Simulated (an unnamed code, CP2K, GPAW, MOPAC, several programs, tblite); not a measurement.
**Many methods on one cell: SnS2 (3R-MoS2 type)**

SnS2 (3R-MoS2 type), relaxed with r2SCAN+rVV10 in the unnamed code, was computed with several methods. The symmetry is R3m (No. 160, trigonal); conventional cell a = 3.579 Å, c = 18.243 Å, 22.49 Å³ an atom. Sn has 6 S at 2.61 Å; S has 3 Sn at 2.61 Å. All values are calculated for a non-magnetic cell, which may be hypothetical.

```
Sn S
1.0
     1.78954    1.03319    6.08114
    -1.78954    1.03319    6.08114
     0.00000   -2.06638    6.08114
Sn S
1 2
Direct
  0.00000 0.00000 0.00000
  0.42113 0.42113 0.42113
  0.24553 0.24553 0.24553
```

Gaps and times are for a single point on this cell; volume and bulk modulus come from each method's own relaxation or energy curve at fixed shape, which is too stiff where a cell has free coordinates or axes. Times are rough, from shared hosts (Arm Neoverse V1), and each method has its own mesh and cell size. A double dagger marks a value from a curve with shape and coordinates held. A star marks a curve whose lowest point is an end point. PM6 (MOPAC), PM7 (MOPAC), GFN1-xTB (tblite) treat a cluster of cells at its zone centre, which samples few k points: where these miss a band edge, the gap comes out too large for that reason alone. Gaps from k meshes are read at a limited set of points (mesh, symmetry points, PBE's band edges), so each method's own least gap may be somewhat smaller. xTB and the PM methods were fitted mostly to molecules, and can miss a solid's gap by electronvolts. Minimal bases can be far off for gaps. Curves at held shape can't give the bulk modulus of a layered or molecular crystal, so none is listed. GLLB-SC's gap includes the derivative discontinuity. d marks a direct gap, i an indirect one (no mark: not told apart), a dash a value that wasn't computed or didn't pass its checks.

```csv
method,kind,gap (eV),own volume (Å³/atom),bulk modulus (GPa),atoms computed,processor time
light PBE (260 eV and a coarse mesh),light plane-wave,0.51 i,–,–,3,1.7 s
GFN1-xTB (tblite),tight binding,0.81,20.18*‡,–,81,–
PBE/single zeta (GPAW),small basis,0.11 i,–,–,3,–
PBE,semilocal,0.53 i,–,–,3,11 s
PBE/SZV (CP2K),small basis,0.53 i,24.42‡,–,3,–
PM7 (MOPAC),semi-empirical,6.16,–,–,81,–
PM6 (MOPAC),semi-empirical,5.33,–,–,81,–
r2SCAN,semilocal,0.77 i,–,–,3,26 s
PBE/DZVP (CP2K),small basis,0.47 i,24.01‡,–,3,–
GLLB-SC (GPAW),model potential,1.25,–,–,3,–
```

Against r2SCAN (0.77 eV) and with closed or daggered gaps left aside, the nearest gap at the points sampled is that of GFN1-xTB (tblite) (+0.04 eV) and the farthest that of PM7 (MOPAC) (+5.39 eV). r2SCAN is only a yardstick of convenience: semilocal gaps usually lie below measured ones, which GLLB-SC and hybrids aim to mend.

Runs without a result: GFN2-xTB (tblite) (single point).

Spin-orbit coupling is left out, which matters wherever the heavy atoms make up the band edges.
